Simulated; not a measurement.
# SrAl₂F₆: relaxation step by step

The guess for SrAl₂F₆ was made by a generator: 6-connected net, bridging atoms on its edges, bridges bent, guests in its cages (P-6m2, No. 187) (guest Sr). Lengths were set from tabulated atomic sizes, so they are only a guess.

```
Sr Al F
1.0
     4.88542    0.00000    0.00000
    -2.44271    4.23090    0.00000
     0.00000    0.00000    4.71565
Sr Al F
1 2 6
Direct
  0.00000 0.00000 0.00000
  0.66667 0.33333 0.00000
  0.33333 0.66667 0.50000
  0.54136 0.08272 0.74954
  0.54136 0.45864 0.74954
  0.91728 0.45864 0.74954
  0.54136 0.08272 0.25046
  0.54136 0.45864 0.25046
  0.91728 0.45864 0.25046
```

Theory: DFT PBE, scalar-relativistic, plane waves, PAW. Cutoff 420 eV, Gaussian smearing, Γ-centred meshes. Cell and atoms relax first on a coarse mesh and then on a converged one. In between, the cell is made exact in the group found at 0.06 Å. The steps can't lower the symmetry of their start. No spin polarisation in the relaxation; trial moments died out in a coarse test.

Steps on the 6×6×4 mesh (9 atoms, 18 steps). The free energy counts from the last step; some steps are skipped; the plane-wave basis is renewed at times, which shifts energy and pressure.

```csv
step,ΔF (meV/atom),V (Å³/atom),P (GPa),largest force component (eV/Å)
1,1435.0,10.83,71.62,12.511
2,591.3,12.28,32.20,5.761
4,155.6,14.51,-0.38,0.528
5,158.9,13.64,1.43,0.377
6,148.4,14.18,-0.24,0.132
8,72.7,14.24,7.47,0.036
9,41.1,15.15,4.44,0.082
10,27.9,16.10,0.78,0.044
11,28.0,16.35,-0.19,0.034
13,2.9,16.61,0.54,0.011
14,5.4,17.03,0.43,0.250
15,2.8,16.83,0.16,0.013
17,0.4,16.96,-0.01,0.004
18,0.0,16.96,0.01,0.003
```

The relaxed structure, after a last relaxation on the converged mesh:

```
Sr Al F
1.0
     5.37001    0.00000    0.00000
    -2.68501    4.65057    0.00000
     0.00000    0.00000    6.12856
Sr Al F
1 2 6
Direct
  0.00000 0.00000 0.00000
  0.66667 0.33333 0.00000
  0.33333 0.66667 0.50000
  0.51266 0.02532 0.81059
  0.51266 0.48734 0.81059
  0.97468 0.48734 0.81059
  0.51266 0.02532 0.18941
  0.51266 0.48734 0.18941
  0.97468 0.48734 0.18941
```

The symmetry stays P-6m2 (No. 187). The volume per atom grows by 57.0 %, from 10.8 to 17.0 Å³. The shortest distance goes from 1.59 Å (Al–F) to 1.84 Å (Al–F). The ratio c/a of the conventional cell changes by a factor of 1.18. The energy falls by about 1.4 eV/atom (the start's value is from the coarse mesh). Sr has 12 F at 2.93 Å and 3 Al at 3.10 Å; around Al on its first site lie 6 F at 1.84 Å and 3 Sr at 3.10 Å; around F lie 1 Al at 1.84 Å, 1 F at 2.32 Å, 2 F at 2.48 Å, 1 Al at 2.53 Å, 2 F at 2.89 Å and 2 Sr at 2.93 Å; 1 more site not described.

For SrAl₂F₆, the volume per atom is 17.01 Å³, the density is 2.77 g/cm³ and the energy over the elements is −2.743 eV/atom. The gap on the 6×6×6 mesh of the 9-atom cell is 1.99 eV.

Formation energies are uncorrected and refer to the elements' standard structures at the same level (F₂ as a molecule).

The last run used Gaussian smearing of 0.02 eV. Kohn–Sham gaps at this level usually fall short of measured ones. Symmetry constrained the relaxation, so the result can be a saddle point. In all, the 3 runs took 10 min on 1 thread of Intel(R) Xeon(R) Processor @ 2.50GHz (Skylake/Cascade Lake), on a shared host.
